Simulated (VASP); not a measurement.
# TiSe: single point with PBE+U

TiSe:

```
Ti Se
1.0
     3.40340    0.00000    0.00000
     0.00000    3.40340    0.00000
     0.00000    0.00000    3.40340
Ti Se
1 1
Direct
  0.00000 0.00000 0.00000
  0.50000 0.50000 0.50000
```

The cell comes from a database or a generator and needn't be the stable form of this composition.

| Quantity | Value |
| --- | --- |
| Program | VASP 6.6.1 |
| Task | single point |
| Functional | PBE |
| Potentials or basis | VASP PAW PBE potentials, release 64 (Ti_sv, Se) |
| Cutoff | 520 eV |
| k mesh | 6 × 6 × 6 |
| Occupations | gaussian, width 0.05 eV |
| Spin | collinear spin, ferromagnetic start |
| Starting moments | [1.0, 0.0] μB |
| Fixed moment | 2 μB |
| Hubbard terms | Ti d U = 3 eV |

```json
{
  "Pressure": "0.7 GPa",
  "Net moment": "2.00 μB per cell",
  "Site moments": "Ti +1.64; Se -0.04 μB",
  "Valence electrons inside the program's atomic spheres": "Ti 10.08; Se 3.90"
}
```

Eigenvalues of the final occupation matrices:
```tsv
site	spin	trace	eigenvalues
site 1 d	1	1.78	0.08 0.08 0.08 0.77 0.77
site 1 d	2	0.17	0.01 0.01 0.05 0.05 0.05
```

Wall time 77 s on 1 thread of AMD EPYC 9R45 96-Core Processor (Zen 5), with other jobs on the host, peak memory 0.16 GiB.

Caveat: the total moment is fixed, so each spin has its own Fermi level. The state reached can hang on the start; a lower one may exist.
